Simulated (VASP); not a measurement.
Ni, 2 atoms in the cell. It takes space group Fd-3m (No. 227, cubic). The conventional cell has a = 5.100 Å, b = 5.100 Å, c = 5.100 Å, α = 90.00°, β = 90.00°, γ = 90.00°. Ni (site symmetry -43m) is surrounded by 4 Ni at 2.21 Å. This isn't the form of Ni at room conditions, which is fcc.

| Item | Value |
| --- | --- |
| Program | VASP 6.6.1 |
| Task | density of states |
| Functional | PBE |
| Potentials or basis | VASP PAW PBE potentials, release 64 (Ni) |
| Cutoff | 520 eV |
| k mesh | 11 × 11 × 11 |
| Occupations | fermi-dirac, width 0.05 eV |
| Spin | no spin polarisation |
| Dipole correction | no |
| k mesh for the DOS | 17 × 17 × 17 |
| Occupations for the DOS | tetrahedron |
| Further INCAR settings | ALGO = Fast; EDIFF = 1e-06 |

Potentials or basis: VASP PAW PBE potentials, release 64 (Ni).

Launch:

```bash
$ cat potpaw_PBE.64/Ni/POTCAR > POTCAR
$ cp INCAR.step1 INCAR
$ cp KPOINTS.step1 KPOINTS
$ mpirun -np 1 vasp_std > vasp.out
$ cp INCAR.step2 INCAR
$ cp KPOINTS.step2 KPOINTS
$ mpirun -np 1 vasp_std > vasp.out
```

Hardware: 1 thread of AMD EPYC 9R45 96-Core Processor (Zen 5), with other jobs on the host.

Question: Estimate the wall time of this run.

Answer: Wall time 50 s on 1 thread of AMD EPYC 9R45 96-Core Processor (Zen 5), on a shared host, peak memory 0.17 GiB. Counts: scf iterations 8, k points 165.
